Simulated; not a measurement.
Level of theory: DFT PBE, scalar-relativistic, plane waves, PAW. Settings: cutoff 420 eV, Γ-centred meshes spaced at most about 0.3 Å⁻¹, and about 0.25 Å⁻¹ or finer for metals (2π included), Gaussian smearing. No spin polarisation.

These are static total energies at zero pressure.

Two relaxed structures of Zr₃Ti₂N₅:

A.

Space group R-3m:H (No. 166). a = 3.159 Å, b = 3.159 Å, c = 38.603 Å, α = 90.00°, β = 90.00°, γ = 120.00°
```json
{"atom": "Zr", "site": "6c", "symmetry": "3m", "x": "0.0000", "y": "0.0000", "z": "0.0964"}
{"atom": "Zr", "site": "3b", "symmetry": "-3m", "x": "0.3333", "y": "0.6667", "z": "0.1667"}
{"atom": "Ti", "site": "6c", "symmetry": "3m", "x": "0.6667", "y": "0.3333", "z": "0.0305"}
{"atom": "N", "site": "6c", "symmetry": "3m", "x": "0.3333", "y": "0.6667", "z": "0.0614"}
{"atom": "N", "site": "3a", "symmetry": "-3m", "x": "0.0000", "y": "0.0000", "z": "0.0000"}
{"atom": "N", "site": "6c", "symmetry": "3m", "x": "0.0000", "y": "0.0000", "z": "0.2020"}
```

B.

Space group I4/mmm (No. 139). a = 3.174 Å, b = 3.174 Å, c = 22.305 Å, α = 90.00°, β = 90.00°, γ = 90.00°
| atom | site | symmetry | x | y | z |
| --- | --- | --- | --- | --- | --- |
| Zr | 4e | 4mm | 0.0000 | 0.0000 | 0.3948 |
| Zr | 2a | 4/mmm | 0.0000 | 0.0000 | 0.0000 |
| Ti | 4e | 4mm | 0.5000 | 0.5000 | 0.2955 |
| N | 4e | 4mm | 0.5000 | 0.5000 | 0.2038 |
| N | 4e | 4mm | 0.5000 | 0.5000 | 0.3954 |
| N | 2b | 4/mmm | 0.5000 | 0.5000 | 0.0000 |

Problem. Which would you expect to be lower, and how large is the difference?

Solution. A is lower, by 8 meV/atom. A has Zr and Ti ordered on rock salt sites, space group R-3m (No. 166), 11.1 Å³/atom and no gap on its mesh; B has Zr and Ti ordered on rock salt sites, space group I4/mmm (No. 139), 11.2 Å³/atom and no gap. Counting N atoms around Ti and Zr (those within 1.25 times the shortest such distance or 1.15 times the sum of covalent radii), A and B both have Zr 6, Ti 6. Both come from invented guesses.

For metals, differences of a few meV/atom aren't resolved. Cells relaxed within their symmetry can be saddle points.
